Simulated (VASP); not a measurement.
**A VASP 6.6.1 single-point calculation on Be$_{2}$C**

INCAR

```
ISMEAR = 0
NBANDS = 11
LWAVE = .FALSE.
EDIFF = 1E-7
SIGMA = 0.01
LASPH = .FALSE.
NELM = 52
ENCUT = 520
ALGO = Normal
NSW = 0
LREAL = .FALSE.
PREC = Accurate
LCHARG = .FALSE.
IBRION = -1
METAGGA = R2SCAN
ISIF = 2
```

KPOINTS

```
KPOINTS created by Atomic Simulation Environment
0
Gamma
10 10 10
0 0 0
```

POSCAR

```
C  Be
 1.0000000000000000
     0.0000000000000000    2.2036953512999999    2.1598125988999999
     2.2036953512999999    0.0000000000000000    2.1598125988999999
     2.2036953512999999    2.2036953512999999    0.0000000000000000
 C   Be
   1   2
Cartesian
  0.0000000000000000  0.0000000000000000  0.0000000000000000
  1.1018476756499997  1.1018476756499997  1.0799062994499997
  3.3055430269499992  3.3055430269499992  3.2397188983499987
```

The recommended PBE PAW datasets give the neutral cell 8 valence electrons.

Command

```
mpirun -np 1 vasp_std
```

OSZICAR

```
N       E                     dE             d eps       ncg     rms          rms(c)
DAV:   1     0.103091121065E+01    0.10309E+01   -0.40821E+03  2244   0.686E+02
DAV:   2    -0.208172960589E+02   -0.21848E+02   -0.20281E+02  2958   0.123E+02
DAV:   3    -0.215928893277E+02   -0.77559E+00   -0.77268E+00  2986   0.181E+01
DAV:   4    -0.215968456643E+02   -0.39563E-02   -0.39551E-02  2586   0.149E+00
DAV:   5    -0.215968653248E+02   -0.19661E-04   -0.19660E-04  2913   0.922E-02    0.507E+00
DAV:   6    -0.193635089373E+02    0.22334E+01   -0.26608E+00  2520   0.815E+00    0.243E+00
DAV:   7    -0.194180983466E+02   -0.54589E-01   -0.25949E-01  2706   0.329E+00    0.141E+00
DAV:   8    -0.194464464796E+02   -0.28348E-01   -0.37760E-02  2300   0.157E+00    0.211E-01
DAV:   9    -0.194465167529E+02   -0.70273E-04   -0.34653E-04  2774   0.155E-01    0.655E-02
DAV:  10    -0.194466149278E+02   -0.98175E-04   -0.18328E-04  2380   0.127E-01    0.820E-03
DAV:  11    -0.194466110371E+02    0.38907E-05   -0.49186E-06  2771   0.161E-02    0.204E-03
DAV:  12    -0.194466095853E+02    0.14518E-05   -0.32528E-07  2650   0.543E-03    0.600E-04
DAV:  13    -0.194466095026E+02    0.82639E-07   -0.12721E-08  1439   0.747E-04
   1 F= -.19446610E+02 E0= -.19446610E+02  d E =-.155648E-12
```

Standard output (part)

```
POSCAR found type information on POSCAR C Be
 POSCAR found :  2 types and       3 ions
 LDA part: xc-table for (None), standard interpolation
 POSCAR, INCAR and KPOINTS ok, starting setup
 WAVECAR not read
 entering main loop
```

From OUTCAR

```
k-points           NKPTS =    102   k-points in BZ     NKDIM =    102   number of bands    NBANDS=     11

   NELECT =       8.0000    total number of electrons

   dimension x,y,z NGX =    24 NGY =   24 NGZ =   24
   dimension x,y,z NGXF=    48 NGYF=   48 NGZF=   48

  energy-cutoff  :      520.00
  volume of cell :       20.98
      direct lattice vectors                 reciprocal lattice vectors
     0.000000000  2.203695351  2.159812599    -0.226891616  0.226891616  0.231501567
     2.203695351  0.000000000  2.159812599     0.226891616 -0.226891616  0.231501567
     2.203695351  2.203695351  0.000000000     0.226891616  0.226891616 -0.231501567

 k-points in reciprocal lattice and weights: KPOINTS created by Atomic Simulation Env
   0.00000000  0.00000000  0.00000000       0.001
   0.10000000  0.00000000  0.00000000       0.008
   0.20000000  0.00000000  0.00000000       0.008
   0.30000000  0.00000000  0.00000000       0.008
   0.40000000 -0.00000000  0.00000000       0.008
   0.50000000 -0.00000000  0.00000000       0.004
   0.10000000  0.10000000  0.00000000       0.002
   0.20000000  0.10000000  0.00000000       0.008
   ...

 E-fermi :   7.5487

 k-point     1 :       0.0000    0.0000    0.0000
  band No.  band energies     occupation
      1      -8.2870      2.00000
      2       7.3425      2.00000
      3       7.3425      2.00000
      4       7.5070      2.00000
      5      11.7376      0.00000
      6      12.0516      0.00000
      7      12.0516      0.00000
      8      14.4000      0.00000
      9      21.2393      0.00000
     10      21.2393      0.00000
     11      22.0651      0.00000

 k-point     2 :       0.1000    0.0000    0.0000
  band No.  band energies     occupation
      1      -8.1224      2.00000
      2       6.0583      2.00000
      3       7.0379      2.00000
      4       7.1639      2.00000
      5      12.2463      0.00000
      6      12.4856      0.00000
      7      12.7917      0.00000
      8      14.8573      0.00000
      9      20.0325      0.00000
     10      20.4124      0.00000
     11      21.9233      0.00000

 k-point     3 :       0.2000    0.0000    0.0000
  band No.  band energies     occupation
      1      -7.6365      2.00000
      2       3.6749      2.00000
      3       6.4340      2.00000
      4       6.5922      2.00000
      5      13.0432      0.00000
      6      13.1862      0.00000
      7      13.6259      0.00000
      8      16.0501      0.00000
      9      19.1379      0.00000
     10      19.3314      0.00000
     11      22.8219      0.00000

 k-point     4 :       0.3000    0.0000    0.0000
  band No.  band energies     occupation
      1      -6.8656      2.00000
      2       1.3275      2.00000
      3       5.8910      2.00000
      4       6.0921      2.00000
      5      13.2528      0.00000
      6      13.2977      0.00000
      7      14.1621      0.00000
      8      17.1159      0.00000
      9      19.7441      0.00000
     10      19.8736      0.00000
     11      23.9818      0.00000

 k-point     5 :       0.4000   -0.0000    0.0000
  band No.  band energies     occupation
      1      -5.9463      2.00000
      2      -0.5912      2.00000
      3       5.5436      2.00000
      4       5.7790      2.00000
      5      12.9126      0.00000
      6      13.0674      0.00000
      7      14.5147      0.00000
      8      17.7521      0.00000
      9      21.3671      0.00000
     10      21.7147      0.00000
     11      24.8706      0.00000

 ...

  Total       -1.3557680     -1.3557680      0.1278024      0.0000000     -0.0000000      0.0000000
  in kB     -103.5492106   -103.5492106      9.7611355      0.0000000     -0.0000000      0.0000000
  external PRESSURE =     -65.7790952 kB  Pullay stress =       0.0000000 kB

 POSITION                                       TOTAL-FORCE (eV/Angst)
 -----------------------------------------------------------------------------------
      0.00000      0.00000      0.00000        -0.000000      0.000000     -0.000000
      1.10185      1.10185      1.07991        -0.000000     -0.000000     -0.000000
      3.30554      3.30554      3.23972         0.000000      0.000000      0.000000
 -----------------------------------------------------------------------------------
    total drift:                               -0.000000     -0.000000      0.000000

  FREE ENERGIE OF THE ION-ELECTRON SYSTEM (eV)
  ---------------------------------------------------
  free  energy   TOTEN  =       -19.4466095026 eV

  energy  without entropy=      -19.4466095026  energy(sigma->0) =      -19.44660950
```

It converged. Results: gap between bands v and c on the k mesh 1.21 eV; least direct gap on the k mesh 4.23 eV; pressure -6.6 GPa. Band v is the last that the valence electrons fill when counted band by band, and c is the next.

On sound settings r²SCAN gives a gap of 1.21 eV on its mesh and a pressure of -6.6 GPa for the intended cell.

The run took about 36 s on one core of a shared host (Intel Xeon Platinum 8488C) and held 0.15 GiB at most.
